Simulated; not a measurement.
# Photoemission of a BP sheet with a substitutional Fe in every 6 sites, part 2 of 5

Aim: core-level components, unfolded bands and work function of a BP sheet with a substitutional Fe in every 6 sites.

DFT, PBEsol, plane-wave PAW, default files, scalar-relativistic.

So far, gap on the path (eV): step 2 (the plain sheet) 0.868.

## Step 3: Relaxing the atoms

System of this step: FeB3P2. The cell holds 6 atoms: 1 Fe, 3 B and 2 P. Cell: a = 5.560 Å, b = 5.560 Å, c = 14.601 Å, α = 90.0°, β = 90.0°, γ = 120.0°. It derives from BP. How the cell was made: modified sheet; atom substituted; group: Fe. Vacuum lies along c.

Levels and vacuum steps follow bond lengths, so the atoms are relaxed first. A dipole correction cancels the field between unlike faces.

File input.yaml:

```yaml
crystal:
  lattice:
    - [4.815, 2.7799415461, 0.0]
    - [-4.815, 2.7799415461, 0.0]
    - [0.0, 0.0, 14.6010515404]
  atoms:
    - { symbol: Fe, position: [0.997076167, 0.335805559, 0.520582474], spin: 3.0 }
    - { symbol: B, position: [0.997021921, 0.66541023, 0.481453757], spin: 0.3 }
    - { symbol: P, position: [0.669490731, 0.672475981, 0.480892979] }
    - { symbol: B, position: [0.670386504, 0.002410039, 0.480797257], spin: 0.3 }
    - { symbol: B, position: [0.328511233, 0.331009462, 0.480429405], spin: 0.3 }
    - { symbol: P, position: [0.336615627, 0.998189511, 0.479417526] }
magnetization:
  spin_polarized: true
kpoints:
  mp_grid: { grid: [6, 6, 1] }
scf:
  occupations: { method: fermi_dirac, width: 0.03 }
  n_extra_bands: 8
hamiltonian:
  xc: pbesol
  pseudopotentials: { kind: paw }
output:
  forces: true
  write_potential: true
  volumetric_format: []
efield:
  axis: 3
  dipole_correction: true
relax:
  f_tol: 0.03
  max_steps: 45
```

Run with:

```sh
dft run input.yaml --threads 4 --pin off --max-ram 6144MiB --backend cpu --events-out ev --progress --plain --runs-dir out
```

Numbers of over 12 decimals in the logs are rounded to 6 here.

What it wrote:

```text
[...]
Crystal: 6 atoms, lattice volume = 390.882 Å³
Basis set: ecut = 420 eV, 7681 PW (Γ), exchange–correlation on 80×80×200 points (8 copies of the dense FFT grid, shifted against one another)
Bands: 26, of which v1, the nominal top of the filled ones, is band 18 counted from 1 (17 counted from 0)
Symmetry: 1 space group operations
k-points: 20 of 36 (time reversal used)
[...]
Starting moments: Σ|m| = 3.9 μB on 4 of 6 sites
[...]
SCF iter   1: F=—  HF=-6367.689907 eV  |F-HF|=—  |Δ(HF+E_count)|=         —  Δρ=2.16e-2 (↑1.69e-2 ↓2.16e-2)  dr2=5.85e0  dr2_m=3.49e-1  M=2.041 μB ∫|m|=2.982 μB  β_m=0.63  ethr=3.10e-3  p=0.000 e·Å  D=5.72e-8 V/Å  ΔV_dip=-0.00 eV  dr2_dipole=6.58e-2  V_vac-E_F(+/−)=5.82/5.82 eV  ⟨swp⟩=10.9  Hψ=7165  notcnv=0
[...]
efield: sawtooth ramp at fractional position 0.9500 (placed from the atoms, in the widest stretch of the axis that holds none; the zero of the levels goes with the place), width 0.1000; the density the first Hamiltonian is built on has a dipole p = 0.000 e·Å; the dipole correction subtracts the counter field D = 5.72e-8 V/Å, which shifts the + side's vacuum level by -0.00 eV against the − side's; the planar-averaged density in the ramp window peaks in size at 5.3e-6 e/Å³
[...]
spin=Collinear: LDOS preconditioning applied to the charge; magnetization (m = ρ↑ − ρ↓) channel mixes plain (no charge-response kernel on spin).
SCF iter   2: F=—  HF=-6375.197485 eV  |F-HF|=—  |Δ(HF+E_count)|=    7.51e0  Δρ=1.27e-2 (↑1.14e-2 ↓1.27e-2)  dr2=2.06e0  dr2_m=1.46e-1  M=1.656 μB ∫|m|=3.108 μB  β_m=0.48  ethr=3.10e-3  p=0.041 e·Å  D=1.90e-2 V/Å  ΔV_dip=-0.28 eV  dr2_dipole=2.72e-2  V_vac-E_F(+/−)=5.15/5.43 eV  ⟨swp⟩=3.0  Hψ=2232  notcnv=0  defer=102
density mixer auto → msr1: a metal under ldos (density of states about μ 1.14 of a free-electron gas's, 38 screened modes)
SCF iter   3: F=—  HF=-6381.609453 eV  |F-HF|=—  |Δ(HF+E_count)|=    6.41e0  Δρ=6.78e-3 (↑6.78e-3 ↓5.17e-3)  dr2=4.98e-1  dr2_m=4.54e-2  M=1.181 μB ∫|m|=3.159 μB  β_m=0.74  ethr=3.10e-3  p=0.109 e·Å  D=5.03e-2 V/Å  ΔV_dip=-0.73 eV  dr2_dipole=9.87e-4  V_vac-E_F(+/−)=4.23/4.97 eV  ⟨swp⟩=4.5  Hψ=2374  notcnv=0  defer=104
[...]
SCF iter  11: F=-6382.026897 eV  HF=-6382.026897 eV  |F-HF|=1.34e-7  |Δ(HF+E_count)|=   3.02e-6  Δρ=7.67e-6 (↑6.83e-6 ↓7.67e-6)  dr2=2.01e-7  dr2_m=1.59e-7  M=1.000 μB ∫|m|=2.287 μB  ethr=1.82e-8  p=0.156 e·Å  D=7.22e-2 V/Å  ΔV_dip=-1.05 eV  dr2_dipole=1.60e-10  V_vac-E_F(+/−)=4.20/5.25 eV  ⟨swp⟩=10.2  Hψ=8340  notcnv=0
SCF 1 converged in 11 iterations: F = -6382.026897 eV  dr2 = 2.01e-7
  Residual-converged pass: ⟨swp⟩=1.1  Hψ=1202  notcnv=0  max |occ|·‖R‖ = 7.1e-9 eV (tolerance 1.0e-8 eV)  dr2=2.01e-7  dr2_m=1.59e-7  dr2_onsite=1.09e-7  max |Δocc| = 9.9e-12
[...]
relax step   1: F+E_penalty+E_count = -6382.02689740 eV  Δ(F+E_penalty+E_count) = +0.000e0 eV  max|allowed force component| = 8.611e-1 eV/Å  Δτ_max = 0.0000 Å  (11 SCF iters, dr2 threshold 2.25e-5 eV, accepted)
[...]
Starting moments: Σ|m| = 3.9 μB on 4 of 6 sites; this step starts from the density that it was given
[...]
iter 1 solved again at ethr=3.21e-5 eV; its pass at ethr=3.10e-3 eV (dr2=1.12e-2 eV) is discarded
SCF iter   1: F=—  HF=-6382.053865 eV  |F-HF|=—  |Δ(HF+E_count)|=         —  Δρ=2.04e-3 (↑1.93e-3 ↓2.04e-3)  dr2=1.12e-2  dr2_m=1.17e-2  M=0.998 μB ∫|m|=2.261 μB  β_m=1.00  ethr=3.21e-5  p=0.156 e·Å  D=7.22e-2 V/Å  ΔV_dip=-1.05 eV  dr2_dipole=9.39e-7  V_vac-E_F(+/−)=4.20/5.25 eV  ⟨swp⟩=2.6  Hψ=4163  notcnv=0  defer=123
efield: sawtooth ramp at fractional position 0.9500 (handed on by an earlier solve), width 0.1000; the density the first Hamiltonian is built on has a dipole p = 0.156 e·Å; the dipole correction subtracts the counter field D = 7.22e-2 V/Å, which shifts the + side's vacuum level by -1.05 eV against the − side's; the planar-averaged density in the ramp window peaks in size at 4.5e-6 e/Å³
[...]
SCF iter   2: F=—  HF=-6382.060328 eV  |F-HF|=—  |Δ(HF+E_count)|=   6.46e-3  Δρ=6.55e-4 (↑5.09e-4 ↓6.55e-4)  dr2=5.23e-3  dr2_m=1.02e-4  M=0.999 μB ∫|m|=2.253 μB  β_m=0.33  ethr=3.21e-5  p=0.157 e·Å  D=7.27e-2 V/Å  ΔV_dip=-1.06 eV  dr2_dipole=3.70e-10  V_vac-E_F(+/−)=4.19/5.25 eV  ⟨swp⟩=2.5  Hψ=1532  notcnv=0  defer=123
[...]
SCF iter   6: F=-6382.062321 eV  HF=-6382.062321 eV  |F-HF|=3.45e-7  |Δ(HF+E_count)|=   1.12e-5  Δρ=2.53e-5 (↑7.92e-6 ↓2.53e-5)  dr2=1.85e-6  dr2_m=6.56e-7  M=1.000 μB ∫|m|=2.258 μB  ethr=1.66e-8  p=0.161 e·Å  D=7.45e-2 V/Å  ΔV_dip=-1.09 eV  dr2_dipole=5.71e-8  V_vac-E_F(+/−)=4.17/5.25 eV  ⟨swp⟩=10.6  Hψ=8813  notcnv=0
SCF 2 converged in 6 iterations: F = -6382.062321 eV  dr2 = 1.85e-6
relax step   2: F+E_penalty+E_count = -6382.06232106 eV  Δ(F+E_penalty+E_count) = -3.542e-2 eV  max|allowed force component| = 5.195e-1 eV/Å  Δτ_max = 0.0227 Å  (6 SCF iters, dr2 threshold 4.63e-5 eV, accepted)
SCF iter   1: F=—  HF=-6382.001333 eV  |F-HF|=—  |Δ(HF+E_count)|=         —  Δρ=7.62e-3 (↑7.10e-3 ↓7.62e-3)  dr2=8.95e-2  dr2_m=1.74e-1  M=0.997 μB ∫|m|=2.190 μB  β_m=1.00  ethr=2.15e-3  p=0.161 e·Å  D=7.45e-2 V/Å  ΔV_dip=-1.09 eV  dr2_dipole=4.19e-6  V_vac-E_F(+/−)=4.13/5.22 eV  ⟨swp⟩=7.8  Hψ=4441  notcnv=0  defer=25
[...]
SCF iter   8: F=-6382.089820 eV  HF=-6382.089821 eV  |F-HF|=6.27e-7  |Δ(HF+E_count)|=   9.06e-6  Δρ=2.18e-5 (↑7.27e-6 ↓2.18e-5)  dr2=1.52e-6  dr2_m=4.16e-7  M=1.000 μB ∫|m|=2.184 μB  ethr=4.97e-9  p=0.180 e·Å  D=8.33e-2 V/Å  ΔV_dip=-1.22 eV  dr2_dipole=3.09e-9  V_vac-E_F(+/−)=4.00/5.21 eV  ⟨swp⟩=10.6  Hψ=9022  notcnv=0
SCF 3 converged in 8 iterations: F = -6382.089820 eV  dr2 = 1.52e-6
[...]
relax step   3: F+E_penalty+E_count = -6382.08982002 eV  Δ(F+E_penalty+E_count) = -2.750e-2 eV  max|allowed force component| = 1.663e-1 eV/Å  Δτ_max = 0.0793 Å  (8 SCF iters, dr2 threshold 1.69e-5 eV, accepted)
[...]
relax step   4: F+E_penalty+E_count = -6382.09164264 eV  Δ(F+E_penalty+E_count) = -1.823e-3 eV  max|allowed force component| = 2.484e-2 eV/Å  Δτ_max = 0.0197 Å  (6 SCF iters, dr2 threshold 2.83e-6 eV, accepted)
[...]
SCF iter   3: F=-6382.091643 eV  HF=-6382.091643 eV  |F-HF|=6.35e-8  |Δ(HF+E_count)|=   1.73e-7  Δρ=2.31e-6 (↑1.26e-6 ↓2.31e-6)  dr2=1.42e-8  dr2_m=1.24e-9  M=1.000 μB ∫|m|=2.176 μB  ethr=7.77e-11  p=0.176 e·Å  D=8.13e-2 V/Å  ΔV_dip=-1.19 eV  dr2_dipole=7.62e-11  V_vac-E_F(+/−)=4.05/5.23 eV  ⟨swp⟩=7.1  Hψ=6384  notcnv=0
SCF 5 converged in 3 iterations: F = -6382.091643 eV  dr2 = 1.42e-8
relax step   5: F+E_penalty+E_count = -6382.09164301 eV  Δ(F+E_penalty+E_count) = -3.669e-7 eV  max|allowed force component| = 2.492e-2 eV/Å  Δτ_max = 0.0000 Å  (3 SCF iters, accepted)
NSCF: frozen V_eff on 20 k-points
the band table was solved once a step of the walk had ended and its energy, with any forces and stress, was formed, with the checks that follow a solve (8300 applications of the Hamiltonian). They found nothing against the state; the energy, forces and stress were not computed again (output.eigenvalues in the input reference)
WARN: The output density's exchange-correlation potential varies sharply where the density is thin. Do not read a vacuum level from v_tot or v_xc, or from such a field of the output density. On a cell that repeats whose density bears no net charge and no dipole along the vacuum's axis use v_es (v_loc + v_h of the components); under efield.dipole_correction with no amplitude use v_es + v_field, which holds any externa [...]
SCF converged after 3 iterations
Magnetization: 0.9999 μB (18.0000 up, 17.0000 down)
Absolute magnetization: 2.1768 μB (∫|ρ↑−ρ↓|, with the PAW one-centre terms)
[...]
Per-site moments (μB) at R_I (Å): [(1.238266, 0.787603), (-0.092226, 0.777507), (0.025630, 0.777507), (-0.092191, 0.777509), (-0.092205, 0.777817), (0.025680, 0.777770)]
Free energy (F): -6382.091643 eV
[...]
Internal energy: -6382.070642 eV  (E = F + TS)
E sigma→0 (E₀):  -6382.081142 eV
Entropy (-TS):   -0.021001 eV (-3.500 meV/atom)
Fermi energy:    -2.049093 eV
Dipole field:    D = 0.081293 V/Å  (p = 0.175606 e·Å, saw-weighted, corrected)
Work function:   Φ+ = 4.0457 eV   Φ− = 5.2326 eV
Levels:          The Fermi level and band energies are counted from a zero that moves with the ramp; work functions are not
[...]
--- Forces (eV/Å), atoms counted from 1 ---
  atom   1  Fe     0.00905210    -0.00274438    -0.00596525
  atom   2  B      0.01957738    -0.00411645     0.00059559
  atom   3  P     -0.00615627    -0.00420983     0.00057675
  atom   4  B     -0.01299047     0.02492544     0.00108641
  atom   5  B     -0.00396530    -0.00891168    -0.00100193
  atom   6  P     -0.00552928    -0.00490646     0.00466129
  max |Σ_I F_I| component: 4.71e-5 eV/Å
--- Band table (eV; the first three rows and the last of 40) ---
  k-point 0 ↑: bands = [... 14 lower, -3.5419, -3.5358, -3.5341, -2.2105, -0.2890, -0.2854, 0.2691, 0.2704, ... 4 higher]
  k-point 1 ↑: bands = [... 14 lower, -3.6290, -3.5913, -3.3647, -2.4726, -0.7516, -0.3538, -0.2544, 0.2537, ... 4 higher]
  k-point 2 ↑: bands = [... 14 lower, -3.8104, -3.7340, -3.2172, -2.8987, -1.1553, -0.9874, -0.7138, 0.4264, ... 4 higher]
  k-point 19 ↓: bands = [... 14 lower, -3.8582, -2.9595, -2.0637, -1.9850, -1.2396, -0.7895, -0.0761, 0.5114, ... 4 higher]
--- Relaxed structure (5 steps of the walk, 5 accepted, 0 SCFs on fresh bases) ---
  F+E_penalty+E_count = -6382.09164301 eV   max|allowed force component| = 2.492e-2 eV/Å
  atoms:
    - { symbol: Fe, position: [0.999620, 0.334372, 0.525931] }
    - { symbol: B, position: [0.999945, 0.656529, 0.480471] }
    - { symbol: P, position: [0.666564, 0.667411, 0.478066] }
    - { symbol: B, position: [0.677711, 0.011796, 0.480557] }
    - { symbol: B, position: [0.321889, 0.334225, 0.480694] }
    - { symbol: P, position: [0.333373, 1.000967, 0.477855] }
```

It took 24 s on 4 threads of Intel Xeon 6975P-C (Granite Rapids), shared host; peak memory 0.93 GiB; 90 s of CPU time.

Relaxation path:

| step | energy less that of the first step (eV) | largest force component (eV/Å) |
| --- | --- | --- |
| 1 | 0.0000 | 0.8611 |
| 2 | -0.0354 | 0.5195 |
| 3 | -0.0629 | 0.1663 |
| 4 | -0.0647 | 0.0248 |
| 5 | -0.0647 | 0.0249 |

The atoms that moved most (Å):

| atom | dx | dy | dz | length |
| --- | --- | --- | --- | --- |
| Fe1 | 0.019 | 0.003 | 0.078 | 0.080 |
| B2 | 0.057 | -0.017 | -0.014 | 0.061 |
| B5 | -0.047 | -0.009 | 0.004 | 0.048 |
| P3 | 0.010 | -0.022 | -0.041 | 0.048 |
| B4 | -0.010 | 0.046 | -0.004 | 0.048 |
| P6 | -0.029 | -0.001 | -0.023 | 0.037 |

The relaxed structure:

```cif
data_structure
_symmetry_space_group_name_H-M 'P 1'
_symmetry_Int_Tables_number 1
_cell_length_a 5.5599
_cell_length_b 5.5599
_cell_length_c 14.6011
_cell_angle_alpha 90.000
_cell_angle_beta 90.000
_cell_angle_gamma 120.000
_cell_volume 390.88
loop_
_atom_site_label
_atom_site_type_symbol
_atom_site_fract_x
_atom_site_fract_y
_atom_site_fract_z
_atom_site_occupancy
Fe1 Fe 0.99962 0.33437 0.52593 1
B2 B 0.99994 0.65653 0.48047 1
P3 P 0.66656 0.66741 0.47807 1
B4 B 0.67771 0.01180 0.48056 1
B5 B 0.32189 0.33423 0.48069 1
P6 P 0.33337 0.00097 0.47786 1
```

This step gave:

* free energy: -6382.0916 eV
* energy at zero smearing: -6382.0811 eV
* smearing term TS: 0.02100 eV
* Fermi energy: -2.049 eV
* magnetization: 0.9999 μB
* absolute magnetization: 2.177 μB
* site moments: 1.238, -0.09223, 0.02563, -0.09219, -0.09220, 0.02568 μB
* symmetry operations: 1
* work function, upper face: 4.046 eV
* work function, lower face: 5.233 eV

The relaxation ends 11 meV an atom lower, with a largest force component of 0.025 eV/Å.

## Step 4: Bands, DOS and potential

The main run: bands along the zone's path, the projected DOS and the planar potential. The cell holds 3 small cells, so the bands are unfolded.

File input.yaml:

```yaml
crystal:
  lattice:
    - [4.815, 2.7799415461, 0.0]
    - [-4.815, 2.7799415461, 0.0]
    - [0.0, 0.0, 14.6010515404]
  atoms:
    - { symbol: Fe, position: [0.9996202426, 0.334372367, 0.5259305093], spin: 3.0 }
    - { symbol: B, position: [0.9999448651, 0.6565289534, 0.480470683], spin: 0.3 }
    - { symbol: P, position: [0.6665641159, 0.6674110392, 0.4780658874] }
    - { symbol: B, position: [0.6777106594, 0.0117964729, 0.4805569398], spin: 0.3 }
    - { symbol: B, position: [0.3218888613, 0.3342253896, 0.4806940734], spin: 0.3 }
    - { symbol: P, position: [0.3333734386, 1.0009665599, 0.4778553051] }
magnetization:
  spin_polarized: true
kpoints:
  mp_grid: { grid: [12, 12, 1] }
scf:
  occupations: { method: fermi_dirac, width: 0.03 }
  n_extra_bands: 8
hamiltonian:
  xc: pbesol
  pseudopotentials: { kind: paw }
output:
  forces: true
  write_potential: true
  volumetric_format: []
  efg: { contact_densities: true }
  dos:
    projected: true
    de: 0.05
    e_range: [-30, 12]
    method: { smearing: { sigma: 0.15, scheme: gaussian } }
  eigenstates:
    kpoints:
      - [0.0, 0.0, 0.0]
      - [-0.05, 0.0, 0.0]
      - [-0.1, 0.0, 0.0]
      - [-0.15, 0.0, 0.0]
      - [-0.2, 0.0, 0.0]
      - [-0.25, 0.0, 0.0]
      # [... 39 more points ...]
      - [0.0, -0.1, 0.0]
      - [0.0, -0.05, 0.0]
    e_range: [-10.0, 5.0]
    unfold: { supercell_matrix: [[2, 1, 0], [-1, 1, 0], [0, 0, 1]] }
efield:
  axis: 3
  dipole_correction: true
```

What it wrote:

```text
[...]
Crystal: 6 atoms, lattice volume = 390.882 Å³
Basis set: ecut = 420 eV, 7681 PW (Γ), exchange–correlation on 80×80×200 points (8 copies of the dense FFT grid, shifted against one another)
Bands: 26, of which v1, the nominal top of the filled ones, is band 18 counted from 1 (17 counted from 0)
Symmetry: 1 space group operations
k-points: 74 of 144 (time reversal used)
[...]
Starting moments: Σ|m| = 3.9 μB on 4 of 6 sites
[...]
SCF iter   1: F=—  HF=-6369.362875 eV  |F-HF|=—  |Δ(HF+E_count)|=         —  Δρ=3.34e-2 (↑3.34e-2 ↓3.27e-2)  dr2=6.24e0  dr2_m=2.84e0  M=1.000 μB ∫|m|=1.883 μB  β_m=0.40  ethr=3.10e-3  p=0.000 e·Å  D=1.94e-6 V/Å  ΔV_dip=-0.00 eV  dr2_dipole=1.02e-1  V_vac-E_F(+/−)=6.07/6.07 eV  ⟨swp⟩=10.7  Hψ=26396  notcnv=0
[...]
SCF iter  13: F=-6382.092620 eV  HF=-6382.092620 eV  |F-HF|=2.59e-8  |Δ(HF+E_count)|=   6.42e-9  Δρ=1.84e-6 (↑1.21e-6 ↓1.84e-6)  dr2=3.68e-8  dr2_m=7.06e-10  M=1.000 μB ∫|m|=2.178 μB  ethr=3.50e-11  p=0.175 e·Å  D=8.12e-2 V/Å  ΔV_dip=-1.19 eV  dr2_dipole=3.25e-10  V_vac-E_F(+/−)=4.05/5.23 eV  ⟨swp⟩=18.5  Hψ=36596  notcnv=0
SCF 1 converged in 13 iterations: F = -6382.092620 eV  dr2 = 3.68e-8
[...]
efield: sawtooth ramp at fractional position 0.9519 (kept from the solve that this one continues, or follows in the run), width 0.1000; the density the first Hamiltonian is built on has a dipole p = 0.175 e·Å; the dipole correction subtracts the counter field D = 8.12e-2 V/Å, which shifts the + side's vacuum level by -1.19 eV against the − side's; the planar-averaged density in the ramp window peaks in size at 4.4e-6 e/Å³
SCF converged after 13 iterations
Magnetization: 1.0000 μB (18.0000 up, 17.0000 down)
Absolute magnetization: 2.1786 μB (∫|ρ↑−ρ↓|, with the PAW one-centre terms)
[...]
Per-site moments (μB) at R_I (Å): [(1.241521, 0.787603), (-0.092313, 0.777507), (0.025208, 0.777507), (-0.092276, 0.777509), (-0.092291, 0.777817), (0.025256, 0.777770)]
Free energy (F): -6382.092620 eV
[...]
Internal energy: -6382.073033 eV  (E = F + TS)
E sigma→0 (E₀):  -6382.082826 eV
Entropy (-TS):   -0.019587 eV (-3.264 meV/atom)
Fermi energy:    -2.047784 eV
Dipole field:    D = 0.081209 V/Å  (p = 0.175423 e·Å, saw-weighted, corrected)
Work function:   Φ+ = 4.0473 eV   Φ− = 5.2330 eV
[...]
--- Forces (eV/Å), atoms counted from 1 ---
  atom   1  Fe     0.00927167    -0.00272656    -0.01216533
  atom   2  B      0.01802734    -0.00318514     0.00003902
  atom   3  P     -0.00616520    -0.00418309     0.00455818
  atom   4  B     -0.01300151     0.02317297     0.00052639
  atom   5  B     -0.00259883    -0.00815316    -0.00141224
  atom   6  P     -0.00552222    -0.00492574     0.00857614
  max |Σ_I F_I| component: 1.22e-4 eV/Å
[...]
atom   1  Fe V_zz =    +5.869342   η = 0.0045   by run symmetry: allowed
            electrostatic potential = -3192.137357 V   contact ρ = 100362.253744 e/Å³   contact ρ_s (e/Å³): all electrons +0.533032, valence +3.782349
  atom   2  B  V_zz =    +1.871322   η = 0.3576   by run symmetry: allowed
[...]
atom   3  P  V_zz =    +0.564864   η = 0.0187   by run symmetry: allowed
[...]
atom   4  B  V_zz =    +1.872550   η = 0.3568   by run symmetry: allowed
[...]
atom   5  B  V_zz =    +1.872791   η = 0.3606   by run symmetry: allowed
[...]
atom   6  P  V_zz =    +0.551357   η = 0.0409   by run symmetry: allowed
[...]
--- Band table (eV; the first three rows and the last of 148) ---
  k-point 0 ↑: bands = [... 14 lower, -3.5468, -3.5381, -3.5364, -2.2058, -0.2880, -0.2845, 0.2697, 0.2710, ... 4 higher]
  k-point 1 ↑: bands = [... 14 lower, -3.5943, -3.5506, -3.4659, -2.2854, -0.4392, -0.2483, 0.1006, 0.2296, ... 4 higher]
  k-point 2 ↑: bands = [... 14 lower, -3.6331, -3.5930, -3.3672, -2.4691, -0.7508, -0.3530, -0.2536, 0.2550, ... 4 higher]
  k-point 73 ↓: bands = [... 14 lower, -3.8584, -2.9591, -2.0629, -1.9847, -1.2384, -0.7884, -0.0757, 0.5125, ... 4 higher]
```

It took 42 s on 4 threads; peak memory 1.6 GiB; 2.7 min of CPU time.

This step gave:

```yaml
free_energy: -6382.0926 eV
energy_at_zero_smearing: -6382.0828 eV
smearing_term_ts: 0.01959 eV
fermi_energy: -2.048 eV
magnetization: 1.0000 μB
absolute_magnetization: 2.179 μB
site_moments: 1.242, -0.09231, 0.02521, -0.09228, -0.09229, 0.02526 μB
share_of_occupied_states_in_no_projected_shell: 0.0085 of the occupied states in the window
dos_at_the_fermi_level: 5.162 states/eV/cell
work_function_upper_face: 4.047 eV
```

A(k,E), total, spin up over k along the path and E. Zero: Fermi level.

Values in eV⁻¹, 12 rows by 16 columns, each cell a mean:
```
0.14 0.19 0.36 0.48 0.52 0.67 0.95 0.84 0.55 0.71 0.83 0.35 0.20 0.10 0.13 0.13
0.30 0.36 0.20 0.14 0.30 0.57 0.76 0.66 0.50 0.20 0.13 0.46 0.44 0.38 0.30 0.29
0.82 0.60 0.34 0.33 0.47 0.80 0.80 0.84 0.62 0.50 0.48 0.43 0.47 0.51 0.77 0.84
0.21 0.24 0.37 0.42 0.40 0.18 0.09 0.12 0.30 0.30 0.28 0.46 0.62 0.57 0.28 0.21
0.46 0.55 0.53 0.47 0.42 0.31 0.23 0.26 0.39 0.42 0.42 0.46 0.48 0.51 0.52 0.46
0.85 0.88 0.92 0.87 0.98 1.09 1.12 1.11 1.02 0.90 0.88 0.94 0.91 0.93 0.90 0.85
0.37 0.43 0.62 1.01 0.96 0.70 0.66 0.65 0.85 1.15 1.06 0.75 0.57 0.42 0.40 0.37
0.50 0.48 0.51 0.44 0.35 0.51 0.60 0.57 0.38 0.19 0.13 0.14 0.26 0.33 0.34 0.48
0.32 0.28 0.22 0.10 0.15 0.18 0.14 0.17 0.21 0.27 0.44 0.28 0.08 0.17 0.35 0.34
0.41 0.47 0.33 0.20 0.12 0.06 0.04 0.04 0.06 0.06 0.06 0.28 0.39 0.37 0.37 0.39
0.35 0.22 0.15 0.11 0.06 0.03 0.03 0.03 0.06 0.12 0.21 0.36 0.51 0.49 0.41 0.37
0.03 0.02 0.02 0.01 0.01 0.01 0.01 0.01 0.01 0.02 0.04 0.05 0.04 0.04 0.03 0.03
```
Columns: k along the path (Å⁻¹) from 0 to 3.09; rows upwards: E (eV) from -9.7 to 4.7.

A(k,E), total, spin dn over k along the path and E. Zero: Fermi level.

Values in eV⁻¹, 12 rows by 16 columns, each cell a mean:
```
0.14 0.20 0.38 0.43 0.59 0.67 0.93 0.82 0.55 0.71 0.63 0.19 0.14 0.11 0.14 0.14
0.40 0.36 0.21 0.19 0.30 0.65 1.00 0.81 0.50 0.19 0.17 0.46 0.44 0.38 0.31 0.39
0.73 0.71 0.55 0.49 0.65 0.81 0.60 0.74 0.73 0.59 0.53 0.52 0.56 0.69 0.85 0.75
0.51 0.50 0.52 0.58 0.52 0.39 0.31 0.35 0.48 0.48 0.41 0.54 0.78 0.69 0.54 0.51
0.74 0.67 0.45 0.40 0.41 0.46 0.49 0.48 0.43 0.46 0.61 0.68 0.63 0.62 0.69 0.73
0.36 0.50 0.85 0.75 0.91 0.87 0.84 0.85 0.88 0.72 0.69 0.72 0.66 0.71 0.48 0.36
0.25 0.29 0.38 0.86 0.75 0.51 0.45 0.45 0.67 1.01 0.88 0.56 0.41 0.25 0.29 0.25
0.44 0.46 0.50 0.42 0.32 0.48 0.58 0.55 0.34 0.17 0.11 0.12 0.24 0.30 0.31 0.42
0.37 0.29 0.22 0.10 0.14 0.18 0.15 0.17 0.20 0.26 0.43 0.25 0.07 0.17 0.36 0.38
0.28 0.42 0.32 0.19 0.11 0.05 0.03 0.04 0.05 0.06 0.07 0.31 0.37 0.34 0.31 0.27
0.48 0.27 0.17 0.11 0.07 0.04 0.03 0.03 0.06 0.12 0.20 0.36 0.53 0.53 0.48 0.50
0.03 0.03 0.02 0.02 0.01 0.01 0.01 0.01 0.01 0.02 0.06 0.06 0.05 0.04 0.03 0.03
```
Columns: k along the path (Å⁻¹) from 0 to 3.09; rows upwards: E (eV) from -9.7 to 4.7.

(Continued in part 3 of 5.)

[Logs are printed without paths, hosts, clocks, repeated set-up lines and the standing remarks that a program may print on its own settings, such as how far it seeks lower states.]

[Hosts, paths, dates, database ids (printed as entryN), source tags and the programs' standing remarks are cut or masked in the printed files.]

[Maps of the electrostatic potential energy from the program leave out the sawtooth potential of an applied field or a dipole correction, so their vacuum need not be flat; work functions include it.]
